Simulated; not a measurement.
Zr₃MnGe₄S₄: constraining the magnetisation

The cell (12 atoms) is Zr₃MnGe₄S₄ as a cell of a measured crystal with one cation replaced (not relaxed). One Zr of COD entry 1538435 is replaced by Mn, with no charge compensation.

```
Ge Mn Zr S
1.0
     3.61000    0.00000    0.00000
     0.00000    7.22000    0.00000
     0.00000    0.00000    8.00000
Ge Mn Zr S
4 1 3 4
Direct
  0.00000 0.00000 0.00000
  0.00000 0.50000 0.00000
  0.50000 0.25000 0.00000
  0.50000 0.75000 0.00000
  0.00000 0.25000 0.27700
  0.00000 0.75000 0.27700
  0.50000 0.00000 0.72300
  0.50000 0.50000 0.72300
  0.00000 0.25000 0.62200
  0.00000 0.75000 0.62200
  0.50000 0.00000 0.37800
  0.50000 0.50000 0.37800
```

Site labels below count the atoms in this order, from 1.

Theory: DFT, LDA, PAW, plane waves, scalar-relativistic.

```json
{
  "Plane-wave cutoff": "420 eV",
  "k-point mesh": "4×2×2 (Γ-centred)",
  "Occupations": "Fermi–Dirac smearing, 0.01 eV",
  "Valence electrons": "131"
}
```

The total moment includes the space between the atomic spheres.

For a metal this mesh leaves errors of several meV/atom.

The total moment of the cell is held fixed (separate Fermi levels for the two spins), shared at the start among the Mn atoms with one sign; no search for lower states follows. F is the free energy per cell, and F(lowest) that of the lowest run, the runs with a free moment included. Each row is one local solution, which need not be the lowest state at that M. The cell holds one magnetic atom, so only parallel order fits; orders in a larger cell may lie lower. The program warns that the SCF threshold is loose for stress, so pressures can be off by 0.1 GPa or more.

The run at M = 5.00 μB took 10 s on 4 threads of Arm Neoverse V1, on a shared host, peak memory 0.81 GiB.

| fixed M (μB/cell) | F − F(lowest) (meV/cell) | moments of Mn5 Zr7 Zr8 (μB) | pressure (GPa) |
| --- | --- | --- | --- |
| 1.00 | 1015 | 2.42 -0.15 -0.15 | -6.5 |
| 3.00 | 97 | 3.61 -0.06 -0.06 | -5.1 |
| 5.00 | 165 | 3.92 0.10 0.10 | -4.2 |
| 7.00 | 1068 | 4.12 0.22 0.22 | -3.0 |

The lowest fixed-moment run is the one at M = 3.00 μB (97 meV). With the constraint released: “usual moment, free total moment [Mn5 4.50 μB]” ends at 3.86 μB, 0 meV; “usual moment scaled by 0.1, free total moment [Mn5 0.45 μB]” ends at 3.86 μB, 0 meV.
